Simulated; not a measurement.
System: MnH4Br2O2 (parent space group No. 12, strained and rattled), 9 atoms in the cell.

```xyz
9
Lattice="-0.6899 0.0016 3.8787 4.0949 -4.4878 0.0385 4.0118 4.4128 0.0269" Properties=species:S:1:pos:R:3 pbc="T T T"
Mn    2.5993   -2.3494    3.1941
H     6.0851   -0.6676    2.6473
H     3.1575    3.8283    3.7486
H     2.0392    0.4153    2.6200
H     3.1966    0.3841    3.7821
Br    5.0335    2.1026    0.9528
Br    4.9017   -2.3666    1.5738
O     2.6492   -0.1650    3.1676
O     6.6632   -0.0631    3.2265
```

Level of theory: PBE, plane waves, PAW datasets (generated soft set 1).

Cutoff 420 eV; k-mesh 3×2×2 Γ-centred; Fermi–Dirac smearing of 0.15 eV; starting moments Mn1 5 μB.

As given, the pressure is -2.04 GPa.

| atom | Fx (eV/Å) | Fy (eV/Å) | Fz (eV/Å) | moment (μB) |
| --- | --- | --- | --- | --- |
| Mn1 | 0.075 | 0.200 | 0.007 | 4.10 |
| H2 | 0.693 | 0.617 | 0.694 | 0.00 |
| H3 | -0.577 | 0.512 | -0.526 | 0.00 |
| H4 | 0.623 | -0.290 | 0.584 | 0.00 |
| H5 | -0.280 | 0.088 | -0.266 | 0.00 |
| Br6 | 0.320 | 0.034 | 0.079 | 0.05 |
| Br7 | -0.269 | 0.039 | -0.040 | 0.05 |
| O8 | -0.397 | -0.195 | -0.348 | 0.01 |
| O9 | -0.188 | -1.006 | -0.185 | 0.02 |
Site moments are counted near each atom and needn't add up to the net moment.

Problem. The cell is scaled to 98 % of its volume at fixed fractional coordinates. What happens?

Solution. The pressure rises by 0.99 GPa to -1.05 GPa, a clamped-ion bulk modulus of about 49 GPa at this volume, and the free energy changes by -3.0 meV/atom.

| atom | Fx (eV/Å) | Fy (eV/Å) | Fz (eV/Å) | moment (μB) |
| --- | --- | --- | --- | --- |
| Mn1 | 0.075 | 0.218 | 0.006 | 4.08 |
| H2 | 0.551 | 0.482 | 0.551 | 0.00 |
| H3 | -0.424 | 0.370 | -0.378 | 0.00 |
| H4 | 0.462 | -0.147 | 0.436 | 0.00 |
| H5 | -0.120 | 0.235 | -0.087 | 0.00 |
| Br6 | 0.263 | 0.039 | 0.088 | 0.05 |
| Br7 | -0.214 | 0.038 | -0.046 | 0.05 |
| O8 | -0.397 | -0.435 | -0.382 | 0.01 |
| O9 | -0.198 | -0.800 | -0.188 | 0.02 |
Site moments are counted near each atom and needn't add up to the net moment.

The stress includes the program's correction for the finite plane-wave basis.

The k-mesh is modest, so these values aren't fully converged in k. One magnetic order was tried; another may lie lower.
